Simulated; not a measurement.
Static calculation, CsTiCl3

System: CsTiCl$_{3}$ (parent space group No. 194, strained and rattled), 10 atoms in the cell.

Input (lattice in Å, positions in fractions of it; a bare `kind: paw` takes the build's default datasets)
```yaml
crystal:
  lattice:
    - [-0.014996, -0.022402, 5.942318]
    - [7.57781, -0.01509, -0.018736]
    - [-3.801973, 6.354161, -0.014871]
  atoms:
    - { symbol: Cs, position: [0.915478, 0.209254, 0.893578] }
    - { symbol: Cs, position: [0.430479, 0.887937, 0.215559] }
    - { symbol: Ti, position: [0.185714, 0.564929, 0.563701] }
    - { symbol: Ti, position: [0.668647, 0.561389, 0.575612] }
    - { symbol: Cl, position: [0.422129, 0.389514, 0.235238] }
    - { symbol: Cl, position: [0.922303, 0.718054, 0.40545] }
    - { symbol: Cl, position: [0.921192, 0.236384, 0.391073] }
    - { symbol: Cl, position: [0.435212, 0.881389, 0.727178] }
    - { symbol: Cl, position: [0.927401, 0.722545, 0.875732] }
    - { symbol: Cl, position: [0.419127, 0.389746, 0.717268] }
kpoints:
  mp_grid: { grid: [2, 2, 2] }
hamiltonian:
  xc: pbe
  pseudopotentials:
    kind: paw
    paw:
      Cl: "pseudopotentials/pbe/paw/dft_paw_generated_hard_1/Cl.paw"
      Cs: "pseudopotentials/pbe/paw/dft_paw_generated_hard_1/Cs.paw"
      Ti: "pseudopotentials/pbe/paw/dft_paw_generated_hard_1/Ti.paw"
scf:
  occupations: { method: fermi_dirac, width: 0.15 }
output:
  forces: true
  stress: true
```

Level of theory: PBE, plane waves, PAW datasets (generated hard set).

Output, in brief

- Plane-wave cutoff used: 700 eV
- Pressure: -0.69 GPa
- Largest force: 1.139 eV/Å on Ti4
- Smearing term TS: 72.5 meV/atom
- Valence electrons: 104
- Irreducible k-points: 8

| atom | Fx (eV/Å) | Fy (eV/Å) | Fz (eV/Å) |
| --- | --- | --- | --- |
| Cs1 | 0.147 | -0.002 | 0.059 |
| Cs2 | -0.046 | 0.121 | -0.032 |
| Ti3 | -0.231 | -0.270 | 0.689 |
| Ti4 | -0.037 | -0.717 | -0.885 |
| Cl5 | 0.087 | 0.372 | 0.051 |
| Cl6 | -0.329 | 0.125 | 0.044 |
| Cl7 | 0.390 | 0.359 | 0.030 |
| Cl8 | -0.154 | -0.123 | -0.131 |
| Cl9 | -0.117 | 0.200 | 0.161 |
| Cl10 | 0.290 | -0.065 | 0.014 |

Stress tensor in GPa, compression positive:
```
-0.72 -0.08 -0.01
-0.08  0.26  0.03
-0.01  0.03 -1.61
```

The stress includes the program's correction for the finite plane-wave basis.

The k-mesh is coarse, so these values belong to this mesh and can lie far from the converged ones. Spin polarisation is left out, and a magnetic state may lie lower.
